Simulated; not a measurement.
input.yaml

```yaml
crystal:
  lattice:
    - [1.8545794995, 1.0707419733, 3.2826768116]
    - [-1.8545794995, 1.0707419733, 3.2826768116]
    - [0.0, -2.1414839466, 3.2826768116]
  atoms:
    - { symbol: As, position: [0.7695128177, 0.7695128177, 0.7695128177] }
    - { symbol: As, position: [0.2304871823, 0.2304871823, 0.2304871823] }
hamiltonian:
  xc: lda
  pseudopotentials:
    kind: paw
    paw:
      As: "pseudopotentials/As.paw"
basis:
  ecutwfc: 420
  fft_grid_basis: typed
kpoints:
  mp_grid: { grid: [17, 17, 17], shift: [0, 0, 0] }
magnetization:
  spin_polarized: false
scf:
  occupations: { method: fermi_dirac, width: 0.1 }
output:
  stress: true
```

and its output:

```
Warning: the record states the generating functional pbe (its physics header spells it `PBE`), which answers neither for hamiltonian.xc's functional nor for the lda family's — results may be inconsistent (PPs are generated against a specific XC)
Engine: dft, x86_64-unknown-linux-gnu
Pseudopotentials: kind: paw
Pseudopotential: As, paw, valence charge 15, recommended cutoff 420 eV (normal) 
Functional definition: SPW92
  exchange = slater_x
  correlation = pw_c
Crystal: 2 atoms, lattice volume = 39.112 Å³
Basis set: ecut = 420 eV, 767 PW (Γ)
Bands: 19, of which v1, the nominal top of the filled ones, is band 15 counted from 1 (14 counted from 0)
Symmetry: 12 space group operations
Space group: R-3m (ITA 166), of the structure as read, at distance tolerance 3.4e-5 Å
k-points: 489 of 4913
Non-local potential: As, projectors of the file, l = 0: 2, l = 1: 2, l = 2: 3, l = 3: 1
PAW form: soft (Blöchl's): semilocal exchange-correlation on the pseudo side does not see the compensation charge
PAW frozen core: As, regenerated for the run's functional, and the local potential with it (the file was generated under x = pbe(κ = 0.804, μ = 0.2195149727645171), c = pbe(β = 0.06672455060314922))
PAW one-centre angular grid: As, 590 points (default); XC on 64 Gauss nodes
Initial density: superposition of atomic densities (neutral atoms: chi_scale 0, normalization atom), corrected by the library's trained network
Initial wavefunctions: pseudopotential atomic-orbital guess
Functional: x = slater, c = lda
SCF iter   1: F=—  HF=-9547.329112 eV  |F-HF|=—  |Δ(HF+E_count)|=         —  Δρ=5.25e-3  dr2=5.56e-3  ethr=1.77e-3  ⟨swp⟩=5.2  Hψ=43961  notcnv=0
SCF iter   2: F=—  HF=-9547.326821 eV  |F-HF|=—  |Δ(HF+E_count)|=   2.29e-3  Δρ=3.08e-3  dr2=2.31e-3  ethr=1.85e-5  ⟨swp⟩=1.0  Hψ=13303  notcnv=0
SCF iter   3: F=—  HF=-9547.325938 eV  |F-HF|=—  |Δ(HF+E_count)|=   8.84e-4  Δρ=4.63e-4  dr2=1.11e-4  ethr=7.70e-6  ⟨swp⟩=2.0  Hψ=11698  notcnv=0
SCF iter   4: F=—  HF=-9547.325864 eV  |F-HF|=—  |Δ(HF+E_count)|=   7.37e-5  Δρ=2.13e-4  dr2=1.55e-5  ethr=3.69e-7  ⟨swp⟩=2.0  Hψ=14989  notcnv=0
SCF iter   5: F=—  HF=-9547.325856 eV  |F-HF|=—  |Δ(HF+E_count)|=   7.65e-6  Δρ=4.59e-5  dr2=7.60e-7  ethr=5.16e-8  ⟨swp⟩=2.0  Hψ=16635  notcnv=0
SCF iter   6: F=—  HF=-9547.325856 eV  |F-HF|=—  |Δ(HF+E_count)|=   7.05e-7  Δρ=1.50e-5  dr2=1.29e-7  ethr=3.33e-10  ⟨swp⟩=4.7  Hψ=35713  notcnv=0
SCF iter   7: F=-9547.325856 eV  HF=-9547.325856 eV  |F-HF|=1.30e-9  |Δ(HF+E_count)|=   1.99e-8  Δρ=4.04e-6  dr2=1.05e-8  ethr=3.33e-10  ⟨swp⟩=4.0  Hψ=33118  notcnv=0
SCF 1 converged in 7 iterations: F = -9547.325856 eV  dr2 = 1.05e-8
SCF converged after 7 iterations
Free energy (F): -9547.325856 eV
Harris-Foulkes:  -9547.325856 eV  (|F-HF|=1.30e-9)
Internal energy: -9547.318106 eV  (E = F + TS)
E sigma→0 (E₀):  -9547.321981 eV
Entropy (-TS):   -0.007749 eV (-3.875 meV/atom)
Fermi energy:    12.020621 eV
--- Per-component energies (eV) ---
  E_band       = -435.781036
  E_kinetic    = 208.750948
  E_local      = -3151.913256  (includes V_loc(G=0)·N_el)
  E_nonlocal   = -1330.639414
  E_hartree    = 1771.793126
  E_xc         = -159.490693
  E_vxc        = -161.075054  (∫ρ·V_xc dr)
  E_paw        = -3506.319055  (= ΣΔE_a)
  E_vpaw       = 455.510942  (= ΣTr[D̂ρ^β])
  E_aug_tail   = 0.000016  (compensation charges beyond the density's cutoff)
  E_ewald      = -3383.650238
  E_core_change = 4.150460  (= ΣΔE_core)
  E_smearing   = -0.007749  (= −TS)
  E_closure    = 0.000000  (closes the sum)
  Σ components = -9547.325856   (vs F -9547.325856, Δ=0.00e0)
--- Stress (GPa, compression-positive) ---
        4.101210       0.000000       0.000000
        0.000000       4.101210       0.000000
        0.000000       0.000000       3.253460
  P = ⅓ Tr σ = 3.8186 GPa (38.186 kbar)
```

Run time: a run of the calculation behind this (2 atoms in its input) took 2 s of wall time on 4 threads (processor not recorded). The program was a development build.
